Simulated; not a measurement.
# Sc: pressure and energy above lowest point against volume per atom

All results are calculated (development build). Equation of state of a cubic crystal from periodic Kohn-Sham density functional theory without spin; pressure corrected for the finite basis.

Cell of the first row (space group Fm-3m, No. 225):
```
cell vectors (Å)
   0.0000     2.2639     2.2639
   2.2639     0.0000     2.2639
   2.2639     2.2639     0.0000
atoms (fractions of the cell vectors)
Sc  0.00000  0.00000  0.00000
```

Settings of every row: formula Sc; structure type fcc; functional PBE; spin treatment none; k mesh 41x41x41; occupation method fermi-dirac; occupation width 0.061225619 eV; wave cutoff 420 eV; datasets soft-1 PAW; density cutoff ratio 4.

Limits: a cubic model structure, not a phase known at ambient conditions.

| row | volume per atom (Å³) | pressure (GPa) | energy above lowest point (meV/atom) |
| --- | --- | --- | --- |
| 1 | 23.205 | 3.485 | 15.44 |
| 2 | 23.698 | 2.225 | 6.67 |
| 3 | 24.192 | 1.066 | 1.62 |
| 4 | 24.686 | 0.001 | 0 |
| 5 | 25.18 | -0.98 | 1.53 |
| 6 | 25.673 | -1.882 | 5.96 |
| 7 | 26.167 | ? | ? |

Question: what pressure and energy above lowest point should row 7 give?

Worked fit of pressure. Take u = (V_r/V)^(2/3) − 1 with V_r = 24.439 Å³ an atom, which is twice the finite (Eulerian) strain; such expansions in the strain, on which the Birch-Murnaghan equation of state is built, carry the rest volume and the bulk modulus. The shown rows have u = 0.03515, 0.02074, 0.0068, -0.00668, -0.01972, -0.03231. Least squares give pressure = 0.5222 + 79.014 × u + 146.18 × u² + 114 × u³ GPa; a parabola predicts inner rows, each left out in turn, worse (root mean square 0.0015 against 0.00037 GPa). All shown rows lie on it to the printed digit. The pressure vanishes at u = -0.0067, or V = 24.69 Å³ an atom, and there the bulk modulus at fixed shape and fractions is B = −V dP/dV = (2/3)(1 + u) dP/du = 51 GPa. The withheld row has u = -0.04452, so the fit gives 0.5222 + 79.014 × (-0.04452) + 146.18 × (-0.04452)² + 114 × (-0.04452)³ = -2.716 GPa.

The calculation gave -2.713 GPa. The fit lies 0.003 GPa (0.048 % of the column's range) below it; its largest miss of a shown row is 0.000 GPa. This row lies beyond the range of the fit.

Worked fit of energy above lowest point. Take u = (V_r/V)^(2/3) − 1 with V_r = 24.439 Å³ an atom, which is twice the finite (Eulerian) strain; such expansions in the strain, on which the Birch-Murnaghan equation of state is built, carry the rest volume and the bulk modulus. The shown rows have u = 0.03515, 0.02074, 0.0068, -0.00668, -0.01972, -0.03231. Least squares give energy above lowest point = 0.397 + 119.42 × u + 8906.3 × u² − 3656 × u³ meV/atom; a parabola predicts inner rows, each left out in turn, worse (root mean square 0.045 against 0.0049 meV/atom). All shown rows lie on it to the printed digit. Its lowest point lies at u = -0.0067, or V = 24.69 Å³ an atom, and the curvature there gives the bulk modulus at fixed shape and fractions, B = (4/9)(1 + u)² E″(u)/V = 51.1 GPa. The withheld row has u = -0.04452, so the fit gives 0.397 + 119.42 × (-0.04452) + 8906.3 × (-0.04452)² − 3656 × (-0.04452)³ = 13.06 meV/atom.

The calculation gave 13.05 meV/atom. The fit lies 0.01 meV/atom (0.065 % of the column's range) above it, one unit of the last digit. This row lies beyond the range of the fit.
